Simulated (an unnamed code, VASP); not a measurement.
## One calculation of KH, two programs

INCAR

```
SYSTEM = KH
PREC = Accurate
ENCUT = 520
EDIFF = 1E-6
ISMEAR = 0
SIGMA = 0.01
LREAL = .False.
LASPH = .True.
NELM = 100
ALGO = Normal
ISIF = 2
LWAVE = .False.
LCHARG = .False.
GGA = PE
NBANDS = 18
```

File KPOINTS:

```
regular mesh
0
Gamma
  6 6 4
  0 0 0
```

POSCAR

```
KH
1.0
    3.8961129364      0.0000000000      0.0000000000
   -1.9480564682      3.3741327790      0.0000000000
    0.0000000000      0.0000000000      6.8644591040
K H
2 2
Direct
    0.0000000000      0.0000000000      0.0000000000
    0.0000000000      0.0000000000      0.5000000000
    0.3333333333      0.6666666667      0.2500000000
    0.6666666667      0.3333333333      0.7500000000
```

Input for the unnamed code:

```yaml
crystal:
  lattice:
    - [3.8961129364, 0.0, 0.0]
    - [-1.9480564682, 3.374132779, 0.0]
    - [0.0, 0.0, 6.864459104]
  atoms:
    - { symbol: K, position: [0.0, 0.0, 0.0] }
    - { symbol: K, position: [0.0, 0.0, 0.5] }
    - { symbol: H, position: [0.3333333333, 0.6666666667, 0.25] }
    - { symbol: H, position: [0.6666666667, 0.3333333333, 0.75] }
kpoints:
  mp_grid: { grid: [6, 6, 4] }
hamiltonian:
  xc: pbe
scf:
  occupations: { method: fixed }
output:
  optics:
    e_range: [0, 17]
    de: 0.05
    sigma: 0.1
    bands: { spectra_wanted_up_to: 17 }
    scissors: 1.062
```

Alike in both runs: task single point; functional PBE; k mesh 6 × 6 × 4; no spin polarisation.

```csv
,VASP,unnamed code
version,VASP 6.6.1,unnamed code
potentials or method,"VASP PAW PBE potentials, release 64 (K_sv, H)","plane waves, PAW"
plane-wave cutoff (eV),520,420
occupations,"gaussian, width 0.01 eV",fixed
valence electrons in the cell,20,20
```

|  | VASP | unnamed code | unnamed code less VASP |
| --- | --- | --- | --- |
| gap on the k mesh at the Fermi level (eV) | 3.43 | 3.43 | +0.001 |

A k mesh can miss the band edges. PBE gaps usually lie below the measured ones, often by a third to a half.

How long it took:

|  | unnamed code | VASP |
| --- | --- | --- |
| wall time | 11 s | not given |
| run on | 4 threads | 1 core |
| processor | Intel Xeon Platinum 8259CL (Skylake/Cascade Lake) | Intel Xeon Platinum 8488C (Sapphire Rapids) |
| launch command | `dft run input.yaml --threads 4 --pin off --max-ram 3686MiB --backend cpu --events-out ev --progress --plain --runs-dir out` | `mpirun -np 1 vasp_std > vasp.out` |

Each run was timed once on a host shared with other jobs, which can slow it. A run may also have computed things that aren't shown. The unnamed code was a development build.
